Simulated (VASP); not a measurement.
# VASP inputs for RbPbCl3 (cubic perovskite)

INCAR

```
ALGO = Normal
ISIF = 2
NSW = 0
METAGGA = R2SCAN
ENCUT = 520
EDIFF = 1E-7
SIGMA = 0.01
NELM = 120
IBRION = -1
LASPH = .TRUE.
PREC = Accurate
LCHARG = .FALSE.
NBANDS = 30
ISMEAR = 0
LWAVE = .FALSE.
LREAL = .FALSE.
```

KPOINTS

```
KPOINTS created by Atomic Simulation Environment
0
Gamma
4 4 4
0 0 0
```

KPOINTS_OPT

```
special points
4
Reciprocal
0.0000000000 0.0000000000 0.0000000000 1
0.0000000000 0.5000000000 0.0000000000 1
0.5000000000 0.5000000000 0.0000000000 1
0.5000000000 0.5000000000 0.5000000000 1
```

POSCAR

```
Rb Pb Cl
 1.0000000000000000
     5.6579630926346454   -0.0000000000000000    0.0000000000000000
    -0.0000000000000000    5.6579630926346454    0.0000000000000000
     0.0000000000000000    0.0000000000000000    5.6579630926346454
 Rb  Pb  Cl
   1   1   3
Cartesian
 -0.0000000000000000  0.0000000000000000 -0.0000000000000000
  2.8289815463173222  2.8289815463173222  2.8289815463173222
  2.8289815463173222  2.8289815463173222  0.0000000000000000
  2.8289815463173222 -0.0000000000000000  2.8289815463173222
  0.0000000000000000  2.8289815463173222  2.8289815463173222
```

VASP ran with the recommended PBE PAW datasets (44 valence electrons in the cell).

Estimate the main results of this run.

gap between bands v and c 2.47 eV; least direct gap 2.47 eV; pressure 0.0 GPa.

Band v is the last that the valence electrons fill when counted band by band, and c is the next. Levels in eV from the top of v:

| point | v−1 | v | c | c+1 |
| --- | --- | --- | --- | --- |
| Γ | -2.56 | -2.56 | 3.48 | 5.37 |
| X | -2.60 | -1.68 | 3.48 | 5.00 |
| M | -2.20 | -0.81 | 3.00 | 3.00 |
| R | -2.19 | 0.00 | 2.47 | 2.47 |

Run time: the r2SCAN single point behind this (5 atoms in its input) took 3 min (wall time) on one MPI rank of Intel Xeon Platinum 8488C. Command: `mpirun -np 1 vasp_std`. The host was shared, so the time is rough.
